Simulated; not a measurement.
Al5W: before and after

Level of theory: DFT PBE, scalar-relativistic, plane waves, PAW. All cells share a 420 eV cutoff and Γ-centred k meshes spaced at most 0.3 Å⁻¹ (0.19 for metals, 2π included).

The start was the CaCu5 type (P6/mmm, No. 191), relaxed within its symmetry. A cell of 6 atoms (1 times the primitive one) was then disturbed at random, relaxed without symmetry and relaxed once more on a fine mesh. The k mesh leaves about 4 meV/atom of noise in metals. Spin–orbit coupling is left out.

Before:

Space group P6/mmm (No. 191). a = 5.009 Å, b = 5.009 Å, c = 4.494 Å, α = 90.00°, β = 90.00°, γ = 120.00°
| atom | site | symmetry | x | y | z |
| --- | --- | --- | --- | --- | --- |
| Al | 2c | -6m2 | 0.3333 | 0.6667 | 0.0000 |
| Al | 3g | mmm | 0.5000 | 0.0000 | 0.5000 |
| W | 1a | 6/mmm | 0.0000 | 0.0000 | 0.0000 |

After:

```
Al W
1.0
     4.81531    0.00000    0.00000
    -2.40765    4.17018    0.00000
     0.00000    0.00000    4.68327
Al W
5 1
Direct
  0.33333 0.66667 0.50000
  0.66667 0.33333 0.50000
  0.68087 0.00000 0.00000
  0.31913 0.31913 0.00000
  0.00000 0.68087 0.00000
  0.00000 0.00000 0.50000
```

Is this a distortion of the same structure or a reconstruction, and what lowers the energy?

A reconstruction, from P6/mmm (No. 191) to P-62m (No. 189). Each Al has on average 9.6 Al contacts in place of 8.4, longer on average (2.66 → 2.82 Å); each Al has on average 2.4 W contacts in place of 3.6, shorter on average (3.21 → 2.79 Å).

What does it gain?

500 meV/atom, with the volume going from 16.28 to 15.67 Å³/atom. Against the elements the energy goes from 0.47 to -0.03 eV/atom.

Cost: 4 runs of about 10 core-minutes in all, on Intel Xeon Platinum 8259CL (Skylake/Cascade Lake) (shared hosts).